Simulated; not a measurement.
All numbers below come from DFT PBE, scalar-relativistic, plane waves, PAW.

Levels along Γ–X–U | K–Γ–L–W–X, in eV from a zero inside the gap, sorted by energy at each point. Points in fractions of the primitive reciprocal vectors: Γ (0.000 0.000 0.000), X (-0.500 -0.500 0.000), U (-0.375 -0.375 0.250), K (-0.375 0.000 0.375), L (0.000 0.000 0.500), W (-0.500 -0.250 0.250).
```tsv
point	k (1/Å, with 2π)	band 2	band 3	band 4	band 5	band 6	band 7
Γ	0.000	-1.57	-1.57	-1.57	4.09	4.09	4.09
-	0.644	-4.28	-3.15	-3.15	2.88	5.00	7.06
X	1.289	-6.51	-4.16	-4.16	1.57	3.34	11.03
-	1.516	-6.39	-4.70	-4.04	2.08	3.96	10.30
U	1.744	-6.05	-5.58	-3.72	2.80	5.89	8.87
K	1.744	-6.05	-5.58	-3.72	2.80	5.89	8.87
-	2.428	-5.05	-3.67	-2.15	4.70	5.29	5.61
Γ	3.111	-1.57	-1.57	-1.57	4.09	4.09	4.09
-	3.669	-4.82	-2.15	-2.15	3.92	4.97	4.97
L	4.227	-7.26	-2.58	-2.58	3.83	4.97	4.97
-	4.683	-6.73	-4.30	-3.37	4.52	4.96	7.46
W	5.138	-5.76	-5.36	-4.84	4.87	6.49	6.80
-	5.460	-6.27	-4.64	-4.53	2.79	4.36	9.41
X	5.782	-6.51	-4.16	-4.16	1.57	3.34	11.03
```

The cell has space group F-43m, 2 atoms and 8 electrons in the valence of the PAW potentials, and holds 2 elements, among them Be; it is relaxed at this level.

Cutoff 420 eV, k mesh 8×8×8. No spin polarisation.

Task: Which material gives these bands?

Result: BeS, conventional cell a = 4.876 Å (cubic). Other compounds weren't ruled out.

The cell was reached from a generator's guess, though it ends in a space group that the Crystallography Open Database lists for this formula.

Wall times with 2 atoms in the input, where recorded: PBE cell relaxation, 3.6 s; PBE single point, 29 s. They ran on one thread of Arm Neoverse N1. Launch command: `dft run input.yaml --threads 1 --pin off --max-ram 2560MiB --backend cpu --events-out ev --progress --plain --runs-dir out`. Each time covers all that its run computed. The hosts were shared, and the program was a development build.
